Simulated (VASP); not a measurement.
MgTe: single point with HSE06

MgTe:

```
CELL_PARAMETERS angstrom
4.21023 0.00000 0.00000
-2.10511 3.64616 0.00000
0.00000 0.00000 6.86108
ATOMIC_POSITIONS crystal
Mg 0.00000 0.00000 0.00000
Mg 0.00000 0.00000 0.50000
Te 0.33333 0.66667 0.25000
Te 0.66667 0.33333 0.75000
```

The cell was built by a generator and needn't be a form met in nature.

```yaml
Program: VASP 6.6.1
Task: single point
Functional: HSE06
Potentials_or_basis: VASP PAW PBE potentials, release 64 (Mg, Te)
Cutoff: 520 eV
k_mesh: 6 × 6 × 2
Occupations: gaussian, width 0.01 eV
Spin: no spin polarisation
```

```json
{
  "Pressure": "-0.7 GPa",
  "Band gap on the k mesh": "1.48 eV, indirect (least direct gap 2.57 eV)"
}
```

Stress tensor (GPa, compression positive):
```
-0.67  0.00  0.00
 0.00 -0.67  0.00
 0.00  0.00 -0.80
```

Levels at points of the mesh, in eV from the valence-band top:
```csv
k point,band 4,band 5,band 6,band 7,band 8,band 9,band 10,band 11,band 12,band 13
"(0.00, 0.00, 0.00)",-0.62,-0.62,-0.16,-0.16,0.00,2.57,3.66,5.93,6.20,6.20
"(0.50, 0.00, 0.00)",-3.88,-3.15,-2.05,-1.98,-0.63,2.96,3.11,4.00,5.22,7.51
"(0.00, 0.00, 0.50)",-3.21,-0.38,-0.38,-0.38,-0.38,3.70,3.70,5.83,5.83,5.83
"(0.50, 0.00, 0.50)",-4.99,-1.61,-1.61,-1.46,-1.46,2.80,2.80,4.37,4.37,7.44
```

Wall time 53 min on 1 thread of Intel(R) Xeon(R) Platinum 8175M CPU @ 2.50GHz (Skylake/Cascade Lake), with other jobs on the host, peak memory 0.35 GiB.

Caveat: the k mesh is coarse (spacing up to 0.46 Å⁻¹), so the values aren't converged, least of all with exact exchange; the PAW data sets were made with another functional, which shifts forces and pressure a little; spin-orbit coupling is left out, which moves the levels of the heavy elements. A k mesh can miss the band edges.
